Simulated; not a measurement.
A trial cell of NdHf3, before relaxation:

```cif
data_structure
_symmetry_space_group_name_H-M 'P6_3/mmc'
_symmetry_Int_Tables_number 194
_cell_length_a 6.4926
_cell_length_b 6.4926
_cell_length_c 5.1800
_cell_angle_alpha 90.000
_cell_angle_beta 90.000
_cell_angle_gamma 120.000
_cell_volume 189.10
loop_
_atom_site_label
_atom_site_type_symbol
_atom_site_symmetry_multiplicity
_atom_site_Wyckoff_symbol
_atom_site_fract_x
_atom_site_fract_y
_atom_site_fract_z
_atom_site_occupancy
Nd1 Nd 2 d 0.33333 0.66667 0.75000 1
Hf1 Hf 6 h 0.32238 0.16119 0.75000 1
```

Theory: DFT PBE, scalar-relativistic, plane waves, PAW, and for the lanthanide a 4f-in-core norm-conserving potential. Cutoff 660 eV, Gaussian smearing, Γ-centred meshes. Cell and atoms relax first on a coarse mesh, the cell is then made exact in the group found at 0.06 to 0.08 Å, and last on a converged mesh; the steps can't lower the symmetry of their start. No spin polarisation.

A guess keeps its type if space group and coordination stay and the shape of the cell changes little (axis ratios within about 15 %, angles within 6°); the volume may change.

Q: Will the relaxed cell still be of the starting type?

A: It keeps its type. The symmetry stays P6_3/mmc (No. 194). The end has the Ni3Sn (D0_19) type. The volume per atom grows by 6.4 %, from 23.6 to 25.1 Å³. The shortest distance stays 3.14 Å (Hf–Hf). The ratio c/a of the conventional cell changes by a factor of 0.98. Counting neighbours within 15 % of an atom's shortest distance, the start has Hf 12, Nd 12 and the end Hf 12, Nd 12.

Energies over the elements count from the elements' standard structures at the same level, with no fitted energy shifts.

Q: At what energy does it end?

A: +0.16 eV/atom. A positive value: parting into the elements would lower its energy.

The last run used a 6×6×6 mesh for its 8-atom cell and Gaussian smearing of 0.10 eV. Spin–orbit coupling, which can matter for Hf, is left out. A structure relaxed within its symmetry needn't be a true minimum. Another cell of the same search, in P-6m2, lies 38 meV/atom lower, so this cell isn't the stable form at this level.

The lanthanide is trivalent by construction, without f bands, f moments or other valences. The reference runs of the other elements, and any phases without the lanthanide, used 420 eV, which shifts energies against them by under 10 meV/atom. The lanthanide's reference is the lowest of its hcp, dhcp and fcc cells.

Timing: 3 of the runs behind this (PBE cell relaxation; inputs of 4 to 8 atoms) took 87 s to 5.4 min of wall time each, on one thread of Arm Neoverse V2. Launch command: `dft run input.yaml --threads 1 --pin off --max-ram 2816MiB --backend cpu --events-out ev --progress --plain --runs-dir out`. The hosts were shared, so the times are rough. The program was a development build.
